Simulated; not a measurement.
All numbers below come from an electronic-structure code, DFT PBE, scalar-relativistic, plane waves, PAW. Settings: cutoff 420 eV, Γ-centred meshes spaced at most about 0.3 Å⁻¹, and about 0.25 Å⁻¹ or finer for metals (2π included), Gaussian smearing. No spin polarisation.

All energies are static (0 K, no zero-point motion).

Two forms of TaMo₂C₃ were relaxed alike.

1.

```yaml
crystal:
  lattice:
    - [5.12507, 0.00000, 0.00000]
    - [-2.56254, 4.43844, 0.00000]
    - [0.00000, 0.00000, 2.84432]
  atoms:
    - { symbol: Ta, position: [0.00000, 0.00000, 0.00000] }
    - { symbol: Mo, position: [0.66667, 0.33333, 0.00000] }
    - { symbol: Mo, position: [0.33333, 0.66667, 0.00000] }
    - { symbol: C, position: [0.34001, 0.00000, 0.50000] }
    - { symbol: C, position: [0.65999, 0.65999, 0.50000] }
    - { symbol: C, position: [0.00000, 0.34001, 0.50000] }
```

2.

```yaml
crystal:
  lattice:
    - [2.95629, 0.00000, 0.00000]
    - [-1.47815, 2.56022, 0.00000]
    - [0.00000, 0.00000, 8.54692]
  atoms:
    - { symbol: Ta, position: [0.00000, 0.00000, 0.00000] }
    - { symbol: Mo, position: [0.00000, 0.00000, 0.33521] }
    - { symbol: Mo, position: [0.00000, 0.00000, 0.66479] }
    - { symbol: C, position: [0.33333, 0.66667, 0.17540] }
    - { symbol: C, position: [0.33333, 0.66667, 0.82460] }
    - { symbol: C, position: [0.33333, 0.66667, 0.50000] }
```

Task: Which placement of the atoms is lower in energy, and by how much?

Result: Cell 2 is lower, by 7 meV/atom. The two share one framework of sites and differ in which element sits where. Cell 1 has Ta and Mo ordered on tungsten carbide sites, space group P-62m (No. 189), 10.8 Å³/atom and no gap on its mesh; cell 2 has Ta and Mo ordered on tungsten carbide sites, space group P-6m2 (No. 187), 10.8 Å³/atom and no gap. Counting C atoms around Mo and Ta (those within 1.25 times the shortest such distance or 1.15 times the sum of covalent radii), cell 1 and cell 2 both have Ta 6, Mo 6. Both come from invented guesses. The lowest form computed isn't among them: it has space group P6_3/mmc (No. 194), 10.7 Å³/atom and lies 94 meV/atom below the best shown.

For metals, differences of a few meV/atom aren't resolved. Spin–orbit coupling, which can matter for Ta, is left out. Cells relaxed within their symmetry can be saddle points.
